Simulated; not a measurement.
A free-standing 1T monolayer of ZrO₂ at its r2SCAN geometry, run at 2 levels of theory. All values are calculated for a non-magnetic cell, which may be hypothetical.

The r2SCAN input:
```yaml
crystal:
  lattice:
    - [3.2662236009, 0.0, 0.0]
    - [-1.6331118005, 2.8286326128, 0.0]
    - [0.0, 0.0, 29.2826701552]
  atoms:
    - { symbol: Zr, position: [0.0, 0.0, 0.3073490208] }
    - { symbol: O, position: [0.3333333333, 0.6666666667, 0.3399517854] }
    - { symbol: O, position: [0.6666666667, 0.3333333333, 0.2747462563] }
  periodic: [true, true, false]
kpoints:
  mp_grid: { grid: [12, 12, 1] }
  band_path:
    path:
      - [0.0, 0.0, 0.0]
      - [0.5, 0.0, 0.0]
      - [0.3333333333, 0.3333333333, 0.0]
      - [0.1666666667, 0.1666666667, 0.0]
    npoints: 1
hamiltonian:
  xc: r2scan
scf:
  occupations: { method: fixed }
  n_extra_bands: 4
output:
  forces: true
  stress: true
  eigenvalues: true
```

Main results, then, where recorded, the levels near the gap in eV from the Fermi energy (columns number the bands from 0), one row a point of the path (Γ, M, K, K–Γ (0.50)):
```
Crystal: 3 atoms, lattice volume = 270.541 Å³
Symmetry: 12 space group operations
Space group: P-3m1 (ITA 164)
```
```
Basis set: ecut = 500 eV, 6785 PW (Γ)
k-points: 19 of 144
SCF converged after 6 iterations
Free energy (F): -5337.332619 eV
Fermi energy:    -8.173454 eV
--- Forces (eV/Å), atoms counted from 1 ---
  atom   1  Zr      0.00000      0.00000      0.00000
  atom   2  O       0.00000      0.00000    -0.00182
  atom   3  O       0.00000      0.00000      0.00182
--- 2D stress c σ (N/m, compression-positive) ---
        0.013604       0.000000       0.000000
        0.000000       0.013604       0.000000
        0.000000       0.000000       0.000000
  P = ½ c Tr σ = 0.0136 N/m
```
```tsv
band_9	band_10	band_11	band_12	band_13	band_14
-0.670	-0.244	-0.244	5.051	5.051	6.492
-1.155	-0.859	-0.380	5.134	5.925	6.735
-1.091	-1.091	-0.516	4.986	6.374	6.374
-1.322	-1.212	0.000	5.597	5.809	6.432
```

With r2SCAN the valence top lies at K–Γ (0.50 of the way from K) and the conduction bottom at K, 4.99 eV higher; the smallest vertical gap, at Γ, is 5.29 eV.

Q: In the first input these blocks are replaced (the band path and keys that only write files left aside):
```yaml
kpoints:
  mp_grid: { grid: [6, 6, 1] }
hamiltonian:
  xc: pbe0
```
What comes out?

A:
```
Basis set: ecut = 420 eV, 5365 PW (Γ)
k-points: 7 of 36
Exchange kernel: α = 0.2500, full range, Wigner–Seitz truncation, v(0) = 15323.2440 eV·Å³, q-mesh 6×6×1
hybrid outer 1: dexx = +2.134e-2 eV, tail = 2.07e-5 eV
hybrid outer 2: dexx = +4.126e-7 eV, tail = 7.70e-9 eV, Δε = 2.08e-3 eV, ΔF = 5.99e-3 eV/Å
hybrid SCF converged: 2 outer / 11 inner (+2 warm-up)
Free energy (F): -5325.327671 eV
Fermi energy:    -9.316566 eV
--- Forces (eV/Å), atoms counted from 1 ---
  atom   1  Zr      0.00000      0.00000      0.00000
  atom   2  O       0.00000      0.00000    -0.22239
  atom   3  O       0.00000      0.00000      0.22239
--- 2D stress c σ (N/m, compression-positive) ---
       -1.041870       0.000000       0.000000
        0.000000      -1.041870       0.000000
        0.000000       0.000000       0.000000
  P = ½ c Tr σ = -1.0419 N/m
```
```tsv
band_9	band_10	band_11	band_12	band_13	band_14
-0.700	-0.257	-0.257	6.952	6.952	8.199
-1.237	-0.947	-0.402	7.025	7.886	8.775
-1.158	-1.158	-0.582	6.896	8.347	8.347
-1.413	-1.282	0.000	7.497	7.748	8.447
```
With PBE0 the valence top lies at K–Γ (0.50 of the way from K) and the conduction bottom at K, 6.90 eV higher; the smallest vertical gap, at Γ, is 7.21 eV. With the atoms held, the mean in-plane stress is -1.0 N/m (compression positive). The stress of a hybrid is loosely converged here.

Small level splittings and stresses of the hybrids carry the error of their coarser meshes.

Totals of different functionals can't be compared.

The meshes of the hybrids are coarse, so their gaps aren't converged to the digits shown.
